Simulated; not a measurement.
**Notes on LaInRh**

```
CELL_PARAMETERS angstrom
7.48151 0.00000 0.00000
-3.74076 6.47918 0.00000
0.00000 0.00000 4.17791
ATOMIC_POSITIONS crystal
Rh 0.00000 0.00000 0.50000
In 0.24500 0.00000 0.00000
In 0.75500 0.75500 0.00000
In 0.00000 0.24500 0.00000
Rh 0.33330 0.66670 0.00000
Rh 0.66670 0.33330 0.00000
La 0.58500 0.00000 0.50000
La 0.41500 0.41500 0.50000
La 0.00000 0.58500 0.50000
```

The numbers come from plane-wave PAW DFT: PBE, no spin polarisation, 420 eV, 5×5×8 Γ-centred k points, fermi-dirac occupations (width 0.1 eV). Nothing was relaxed.

**Electronic structure.** It is a metal, with about 6.9 states/eV a cell as the mean within 0.25 eV of the Fermi level, mostly La d (34 %), In p (28 %) and Rh d (22 %).
**Stress.** The pressure is 4.4 GPa (compression positive), so with the atoms held at these fractions the cell would first expand.
**Charges.** Bader charges in e: La +1.27, In -0.01, Rh -1.30 to -1.17. In the mean La gives up most and Rh takes most.
**Contacts.** Rh–In at 2.78 Å: least valence density 0.30 e/Å³ and ELF 0.28 there. Rh–La at 3.07 Å: least valence density 0.22 e/Å³ and ELF 0.19 there. In–In at 3.17 Å: least valence density 0.17 e/Å³ and ELF 0.26 there. Both are smooth PAW fields, read partly inside the augmentation spheres.

Origin: a known structure type with other elements, at an estimated volume, so it need not be a known compound. Caveats: f levels without a U or exact exchange are poorly placed.

The run behind this (9 atoms in its input) took 3.2 min on one thread (processor not recorded). The program was a development build.
